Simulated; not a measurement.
## Cu: pressure and energy less free atoms against volume scale

Periodic Kohn-Sham DFT of a crystal at fixed atoms, scaled to volume_scale times the given cell; pressure positive in compression, energy less spherical unpolarised free atoms, largest_vzz the field gradient of largest size among the nuclei. The results are calculated, by an electronic-structure code.

The cell before it is scaled or strained (space group P6_3/mmc, No. 194):
```
Cu
1.0
      2.5563     0.0000     0.0000
     -1.2781     2.2138     0.0000
      0.0000     0.0000     4.2272
Cu
2
Direct
  0.33333 0.66667 0.25000
  0.66667 0.33333 0.75000
```

Settings of every row: method all-electron LAPW; functional PBE; relativity scalar; k mesh 17x17x9; filling fermi-dirac; smearing width 0.03 eV; basis error target 0.25 meV/atom; nucleus gaussian.

Atom start moment: 0 on all atoms.

Limits: the cell comes from a prototype or a list of computed structures and needn't be the stable phase.

```
row  volume scale  V (Å³/atom)  pressure (GPa)  energy less free atoms (eV/atom)
  1        0.9405       11.249          10.019                           -3.7313
  2          0.98       11.722           2.999                             -3.75
  3             1       11.961               ?                                 ?
  4          1.02         12.2          -2.591                           -3.7503
  5          1.06       12.679          -7.002                           -3.7357
```

Question: what pressure and energy less free atoms should row 3 give?

Worked fit of pressure. Take u = (V_r/V)^(2/3) − 1 with V_r = 11.961 Å³ an atom, which is twice the finite (Eulerian) strain; such expansions in the strain, on which the Birch-Murnaghan equation of state is built, carry the rest volume and the bulk modulus. The shown rows have u = 0.04176, 0.01355, -0.0131, -0.03812. Least squares give pressure = 0.035 + 210.483 × u + 682.39 × u² GPa; a straight line predicts inner rows, each left out in turn, worse (root mean square 0.69 against 0.031 GPa). The rows lie off it by 0.004, -0.013, 0.014, -0.005 (root mean square 0.01 GPa). The pressure vanishes at u = -0.0002, or V = 11.96 Å³ an atom, and there the bulk modulus at fixed shape and fractions is B = −V dP/dV = (2/3)(1 + u) dP/du = 140 GPa. Letting shape and atoms relax would as a rule lower it, by much in layered, chain or molecular crystals. The withheld row has u = 0, so the fit gives 0.035 + 210.483 × (0) + 682.39 × (0)² = 0.035 GPa.

The calculation gave 0.038 GPa. The fit lies 0.003 GPa (7.9 % of the value, 0.018 % of the column's range) below it; its largest miss of a shown row is 0.014 GPa.

Worked fit of energy less free atoms. Take u = (V_r/V)^(2/3) − 1 with V_r = 11.961 Å³ an atom, which is twice the finite (Eulerian) strain; such expansions in the strain, on which the Birch-Murnaghan equation of state is built, carry the rest volume and the bulk modulus. The shown rows have u = 0.04176, 0.01355, -0.0131, -0.03812. Least squares give energy less free atoms = −3.75223 + 0.0118 × u + 11.708 × u² eV/atom; a straight line predicts inner rows, each left out in turn, worse (root mean square 0.012 against 0.00017 eV/atom). The rows lie off it by 0.0000, -0.0001, 0.0001, 0.0000. Its lowest point lies at u = -0.0005, or V = 11.97 Å³ an atom, and the curvature there gives the bulk modulus at fixed shape and fractions, B = (4/9)(1 + u)² E″(u)/V = 139 GPa. Letting shape and atoms relax would as a rule lower it, by much in layered, chain or molecular crystals. The withheld row has u = 0, so the fit gives −3.75223 + 0.0118 × (0) + 11.708 × (0)² = -3.7522 eV/atom.

The calculation gave -3.7523 eV/atom. The fit lies 0.0001 eV/atom (0.48 % of the column's range) above it, one unit of the last digit.

Cost: 5 timed runs behind this (inputs of 2 atoms) took 39 to 52 s of wall time each (median 40 s), on one thread of Arm Neoverse V1. Launch command: `dft run input.yaml --threads 1 --pin off --max-ram 2048MiB --backend cpu --events-out ev --progress --plain --runs-dir out`. The hosts were shared with other jobs. The program was a development build.
